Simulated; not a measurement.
**LaP: frozen-core PAW against all-electron methods**

```
La P
1.0
     0.00000    3.02607    3.02607
     3.02607    0.00000    3.02607
     3.02607    3.02607    0.00000
La P
1 1
Direct
  0.00000 0.00000 0.00000
  0.50000 0.50000 0.50000
```

Atom numbers follow the list: La1, P2.

The cell was built from the rocksalt type and relaxed in the same program, and has space group Fm-3m; it needn't be a known or the stable phase.

No spin–orbit coupling, which matters for the heavy atoms here.

All numbers are computed: DFT, PBE, PAW with the program's default frozen-core files, scalar-relativistic; DFT, PBE, all-electron PAW with datasets made for the crystal, scalar-relativistic; DFT, PBE, all-electron LAPW, scalar-relativistic.

For PAW: a Γ-centred 11×11×11 k mesh, Fermi–Dirac smearing of 0.08 eV, cutoff 420 eV, no spin polarisation. The crystal-made all-electron datasets (AE datasets) take a cutoff of 260 eV at this cell. LAPW targets a basis error of 0.25 meV/atom. The runs share mesh, smearing and spin set-up. Plane-wave (PAW) pressures include the program's estimate of the Pulay term.

Stress and pressure are positive in compression.

Levels count from the Fermi level.

| quantity | PAW | AE datasets | LAPW |
| --- | --- | --- | --- |
| pressure (GPa) | 0.01 | 0.02 | 0.02 |
| highest filled level at X (eV) | -0.134 | -0.135 | -0.135 |
| lowest empty level at X (eV) | 2.749 | 2.767 | 2.767 |
| highest filled level at K (eV) | -0.994 | -0.995 | -0.995 |
| lowest empty level at K (eV) | 1.296 | 1.298 | 1.298 |

PAW's pressure differs from the LAPW value by -0.02 GPa. Datasets made for the crystal and LAPW share parts of one code, so their agreement isn't an independent check.

Run times: 3 timed runs behind this (inputs of 2 atoms) took 13 to 26 s of wall time each, on one thread of Arm Neoverse V1. Launch command: `dft run input.yaml --threads 1 --pin off --max-ram 2048MiB --backend cpu --events-out ev --progress --plain --runs-dir out`. The hosts were shared with other jobs. The program was a development build.
